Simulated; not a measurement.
# Structure search for EuNbTe4

These are results of DFT PBE, scalar-relativistic, plane waves, PAW, not measurements. All cells share a 420 eV cutoff and Γ-centred k meshes spaced at most about 0.3 Å⁻¹ (about 0.25 or finer for metals, 2π included). Spin is collinear.

The zero of energy is the elements' standard structures at the same level; no fitted shifts are applied.

Temperature and zero-point effects are left out. Only the structures computed here compete, so a lower one can exist. These runs have no spin–orbit coupling, which can matter for Te. In such compounds of Eu a zero gap at this level may well be an artefact, since no Hubbard U is applied. The reference form of Te is held partly by dispersion forces, which this level lacks. Another magnetic order may lie lower.

Invented guesses were relaxed alike, and ends that match in structure, energy and magnetic state were merged. ΔE counts from the first row. Coordination counts Te atoms around Eu and Nb (those within 1.25 times the shortest such distance or 1.15 times the sum of covalent radii; the shortest distance is added where it is long for a bond). The ends were matched against large subsets of the Crystallography Open Database and the Materials Project, so a missing match doesn't prove that a structure is unreported.

```tsv
#	reached from	type and space group	atoms	Å³/atom	coordination	ΔE (meV/atom)	gap on mesh (eV)	moments	in databases
1	MnCoSn4 type (I422)	I422 (No. 97)	6	27.6	Eu 8, Nb 8	0	0.00	opposed, unequal moments (Eu +6.6, Nb -1.2 μB)	no match
2	LaCuNi4 type (P-6m2)	P-6m2 (No. 187)	6	35.6	Eu 15 from 4.5 Å, Nb 6	376	0.00	parallel, 7.1 μB	no match
3	ScInNi4 type (F-43m)	F-43m (No. 216)	6	30.7	Eu 12, Nb 12 from 3.7 Å	879	0.00	parallel, 7.1 μB	no match
```

The lowest: Space group I422 (No. 97), tetragonal, a = 6.826 Å, c = 7.105 Å. Eu is surrounded by 8 Te at 3.13 Å and 2 Nb at 3.55 Å; Nb has 8 Te at 3.13 Å and 2 Eu at 3.55 Å; around Te lie 1 Te at 3.00 Å, 2 Eu at 3.13 Å and 2 Nb at 3.13 Å. Its energy over the elements is −0.44 eV/atom. A negative formation energy is needed for stability but isn't enough: competing phases decide. An observed structure of this formula, if there is one, may be missing.

```cif
data_structure
_symmetry_space_group_name_H-M 'P 1'
_symmetry_Int_Tables_number 1
_cell_length_a 5.9933
_cell_length_b 5.9933
_cell_length_c 5.9933
_cell_angle_alpha 110.571
_cell_angle_beta 110.571
_cell_angle_gamma 107.294
_cell_volume 165.54
loop_
_atom_site_label
_atom_site_type_symbol
_atom_site_fract_x
_atom_site_fract_y
_atom_site_fract_z
_atom_site_occupancy
Eu1 Eu 0.50000 0.50000 0.00000 1
Nb1 Nb 0.00000 0.00000 0.00000 1
Te1 Te 0.90537 0.40537 0.81075 1
Te2 Te 0.59463 0.09463 0.18925 1
Te3 Te 0.09463 0.90537 0.50000 1
Te4 Te 0.40537 0.59463 0.50000 1
```

The second: Space group P-6m2 (No. 187), hexagonal, a = 8.167 Å, c = 3.699 Å. Eu has 2 Eu at 3.70 Å; Nb is surrounded by 6 Te at 2.80 Å; Te on a site of symmetry -6m2 has 6 Te at 3.20 Å and 2 Te at 3.70 Å; Te on a site of symmetry mm2 has 2 Nb at 2.80 Å and 2 Te at 3.20 Å. Counting Te atoms around Eu and Nb, the first has Eu 8, Nb 8 and the second has Eu 15 from 4.5 Å, Nb 6. The first holds Te–Te pairs (shortest 3.00 Å); in the second the shortest Te–Te distance is 3.20 Å, near bonding range too. Cells relaxed within their symmetry can be saddle points.

```cif
data_structure
_symmetry_space_group_name_H-M 'P 1'
_symmetry_Int_Tables_number 1
_cell_length_a 8.1669
_cell_length_b 8.1669
_cell_length_c 3.6991
_cell_angle_alpha 90.000
_cell_angle_beta 90.000
_cell_angle_gamma 120.000
_cell_volume 213.66
loop_
_atom_site_label
_atom_site_type_symbol
_atom_site_fract_x
_atom_site_fract_y
_atom_site_fract_z
_atom_site_occupancy
Eu1 Eu 0.66667 0.33333 0.00000 1
Nb1 Nb 0.00000 0.00000 0.00000 1
Te1 Te 0.33333 0.66667 0.00000 1
Te2 Te 0.70236 0.85118 0.50000 1
Te3 Te 0.14882 0.85118 0.50000 1
Te4 Te 0.14882 0.29764 0.50000 1
```

Some candidate types were left out of the draw beforehand, so a known form may be missing.
